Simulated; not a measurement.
**GdMg3 (BiF3 type): zero-pressure volume and bulk modulus with RPBE + D4**

An exercise on one series of results from a longer session: the logs are not shown, and one member is left open.

Computed with an electronic-structure code (DFT RPBE + D4 with U = 6 eV on Gd 4f, scalar-relativistic, plane waves, PAW, unless a step's input says otherwise).

2 further runs of the same task are left out: 1 that didn't finish, 1 set aside as unsound or not needed.

## The system as given

The structure is cubic, space group Fm-3m (No. 225). The conventional cell has a = 7.310 Å, b = 7.310 Å, c = 7.310 Å, α = 90.00°, β = 90.00°, γ = 90.00°. Gd (site symmetry m-3m) is surrounded by 8 Mg at 3.17 Å. Mg (site symmetry m-3m) has 8 Mg at 3.17 Å as nearest neighbours. Around Mg (site symmetry -43m) lie 4 Gd at 3.17 Å and 4 Mg at 3.17 Å.

As a file:

```
Gd Mg
1.0
     0.00000    3.65500    3.65500
     3.65500    0.00000    3.65500
     3.65500    3.65500    0.00000
Gd Mg
1 3
Direct
  0.00000 0.00000 0.00000
  0.50000 0.50000 0.50000
  0.25000 0.25000 0.25000
  0.75000 0.75000 0.75000
```

At PBE+U (U_eff = 6 eV on Gd 4f), an earlier run found 0.69 GPa for this cell of 24.414 Å³/atom (6×6×6 mesh), metallic, moments in the atoms' spheres Gd 7.17 μB.

Set-up of the first run:

input.yaml

```yaml
crystal:
  lattice:
    - [0.0, 3.6549990924, 3.6549990924]
    - [3.6549990924, 0.0, 3.6549990924]
    - [3.6549990924, 3.6549990924, 0.0]
  atoms:
    - { symbol: Gd, position: [0.0, 0.0, 0.0], spin: 7.89 }
    - { symbol: Mg, position: [0.5, 0.5, 0.5] }
    - { symbol: Mg, position: [0.25, 0.25, 0.25] }
    - { symbol: Mg, position: [0.75, 0.75, 0.75] }
basis:
  ecutwfc: 420
  ecutrho_ratio: 4
kpoints:
  mp_grid: { grid: [6, 6, 6] }
hamiltonian:
  xc: rpbe
  dispersion: d4
  hubbard: { sites: [{ species: Gd, l: f, u_eff: 6.0 }] }
scf:
  occupations: { method: gaussian, width: 0.05 }
  lower_state_search: "off"
output:
  forces: true
  stress: true
  eigenvalues: true
  populations: true
  hubbard: { sites: [{ species: Gd, l: f }] }
magnetization:
  spin_polarized: true
checkpoint:
  read: start.run
  write: ck
  compress: false
  write_wavefunctions: false
  write_every: 100000
```

start.run holds the state of a PBE+U run on this cell.

Started as:

```bash
> dft run input.yaml --threads 4 --pin off --max-ram 6144MiB --backend cpu --events-out ev --progress --plain --runs-dir out
```

Among the steps run: At the given cell; Stepping to 24.511 Å³/atom; Volume × 0.98 of the new zero; Volume × 1.02 of the new zero; Volume × 0.96 of the new zero; Volume × 1.04 of the new zero.

One of the session's tables, all rows but one given; the rest of the session is left out.

It belongs to the step «Energy and pressure against volume». 

```
volume (Å³/atom)  energy (meV/atom)  pressure (GPa)
          23.531               5.57            1.82
          24.021                  ?               ?
          24.511               0.00            0.03
          25.001               1.14           -0.75
          25.492               4.59           -1.46
```

**Question.** Estimate the row for volume (Å³/atom) = 24.021.

Worked estimate for «energy (meV/atom)». A straight line through the neighbours (23.531, 5.57) and (24.511, 0.00) gives 5.57 + (0.00 − 5.57) × (24.021 − 23.531) / (24.511 − 23.531) = 2.78; a parabola fitted to 3 rows on both sides gives 1.48.

As computed: energy (meV/atom): 1.40; pressure (GPa): 0.89. In «energy (meV/atom)» the line misses by +1.38 and the parabola by +0.08.

Caveats from the session: Warnings in the runs' records: filled band counts differ across k points, dispersion switch in reach, stability check not made.

Time and hardware: 7 of the runs behind this (inputs of 4 atoms) took 2.3 to 5 s of wall time each (median 4.2 s), on 4 threads of Arm Neoverse V1. Of these: PBE+U single point, 2.3 s. The hosts were shared, and the program was a development build.
